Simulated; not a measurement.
## BaPtSb-type ThPdGe

Computed with an electronic-structure code (plane waves, PAW, 420 eV cutoff): LDA, scalar-relativistic, no spin polarisation, 8×8×8 k-mesh, Gaussian smearing of 0.05 eV; PAW files: the program's generated set soft_2.

```
CELL_PARAMETERS angstrom
4.37963 0.00000 0.00000
-2.18981 3.79287 0.00000
0.00000 0.00000 3.68166
ATOMIC_POSITIONS crystal
Th 0.00000 0.00000 0.00000
Pd 0.66667 0.33333 0.50000
Ge 0.33333 0.66667 0.50000
```

This is a trial structure made by placing the elements on a prototype's sites, so it needn't be the stable form.

The cell has space group P-6m2 (read at 0.01 Å). In it the stress is 0.00, 0.00, 0.12, 0.00, 0.00, 0.00 GPa, so the shape isn't fully relaxed, and the largest force component 0.000 eV/Å. Each change below starts from this cell, without further relaxation. Stress is in GPa, positive in compression, in the order xx, yy, zz, yz, xz, xy; energies are counted from the cell above and are free energies with the smearing's entropy, which match forces and stress in a metal.

Q: What happens when atom 2 (Pd) is moved by 0.05 Å along x?

A: The energy changes by 10.5 meV per cell, and the force on it along the shift is -0.421 eV/Å (−F/u = 8.42 eV/Å²). Stress: 0.16, 0.09, 0.20, 0.00, 0.00, 0.75.
| atom | Fx (eV/Å) | Fy | Fz |
| --- | --- | --- | --- |
| Th1 | 0.107 | -0.002 | 0.000 |
| Pd2 | -0.421 | -0.021 | 0.000 |
| Ge3 | 0.314 | 0.023 | 0.000 |
In a harmonic crystal the energy would rise by −½F·u = ½ × 8.42 × 0.05² eV = 10.5 meV, which matches.

Q: A single strain component, atoms carried along, gave the stress 0.00, 0.00, 0.14, 0.00, 0.47, 0.00. Which component, and about how large?

A: An engineering strain of -1 % in xz; the energy changes by 0.9 meV per cell.

Scalar-relativistic only: spin–orbit splittings of the heavy atoms' levels are missing.

Run times: 3 timed runs behind this (LDA single point; inputs of 3 atoms) needed 11 to 16 s of wall time each, on 4 threads (processor not recorded). The program was a development build.
